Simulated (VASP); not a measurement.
AlSi2P (an interface model): electrostatic potential with PBE

AlSi2P (an interface model):

```
Al P Si
1.0
     3.85963    0.00000    0.00000
     0.00000    5.45833    0.00000
     0.00000    0.00000   15.43865
Al P Si
4 4 8
Direct
  0.00000 0.00000 0.00000
  0.50000 0.50000 0.12574
  0.00000 0.00000 0.25147
  0.50000 0.50000 0.37721
  0.00000 0.25000 0.12574
  0.50000 0.75000 0.00000
  0.00000 0.25000 0.37721
  0.50000 0.75000 0.25147
  0.00000 0.00000 0.50295
  0.50000 0.50000 0.62721
  0.00000 0.25000 0.62721
  0.50000 0.75000 0.50295
  0.00000 0.00000 0.75147
  0.50000 0.50000 0.87574
  0.00000 0.25000 0.87574
  0.50000 0.75000 0.75147
```

- Program: VASP 6.6.1
- Task: electrostatic potential
- Functional: PBE
- Potentials or basis: VASP PAW PBE potentials, release 64 (Al, P, Si)
- Cutoff: 520 eV
- k mesh: 6 × 4 × 2
- Occupations: gaussian, width 0.05 eV
- Spin: no spin polarisation
- Further INCAR settings: ALGO = Fast; EDIFF = 1e-06

```json
{
  "Pressure": "1.8 GPa",
  "Largest force": "0.729 eV/Å",
  "Band gap on the k mesh": "0.83 eV, indirect (least direct gap 0.85 eV)"
}
```

Forces in eV/Å, atoms in the order of the input:
```
Al   0.000 -0.252  0.418
Al   0.000 -0.009 -0.002
Al   0.000 -0.009  0.016
Al   0.000 -0.169 -0.276
P    0.000 -0.129  0.178
P    0.000 -0.589 -0.262
P    0.000 -0.632  0.362
P    0.000 -0.126 -0.173
Si   0.000  0.272 -0.247
Si   0.000  0.013  0.109
Si   0.000  0.171 -0.169
Si   0.000  0.484  0.254
Si   0.000  0.009 -0.112
Si   0.000  0.232  0.159
Si   0.000  0.575 -0.409
Si   0.000  0.160  0.155
```

Stress tensor (GPa, compression positive):
```
 1.88  0.00  0.00
 0.00  1.70 -0.02
 0.00 -0.02  1.74
```

Levels at points of the mesh, in eV from the valence-band top:
```tsv
k point	band 30	band 31	band 32	band 33	band 34	band 35
(0.00, 0.00, 0.00)	-0.13	-0.02	0.00	0.85	1.11	1.52
(0.50, 0.00, 0.00)	-2.40	-1.22	-1.22	0.83	0.83	1.18
(0.00, 0.50, 0.00)	-1.11	-1.09	-1.07	1.50	1.52	1.70
(0.50, 0.50, 0.00)	-1.25	-1.02	-1.02	1.69	1.70	3.12
(0.00, 0.00, 0.50)	-0.43	-0.27	0.00	1.03	1.22	1.91
(0.50, 0.00, 0.50)	-2.12	-1.55	-1.55	1.14	1.14	1.21
(0.00, 0.50, 0.50)	-1.13	-1.13	-1.13	1.80	1.82	1.87
(0.50, 0.50, 0.50)	-1.53	-1.23	-1.22	2.17	2.18	2.72
```

Run time: 88 s on 8 MPI ranks on Intel(R) Xeon(R) Platinum 8488C (Sapphire Rapids), on a shared host, peak memory 0.56 GiB a rank.

A hybrid or GW would open this gap; PBE tends to underestimate it.
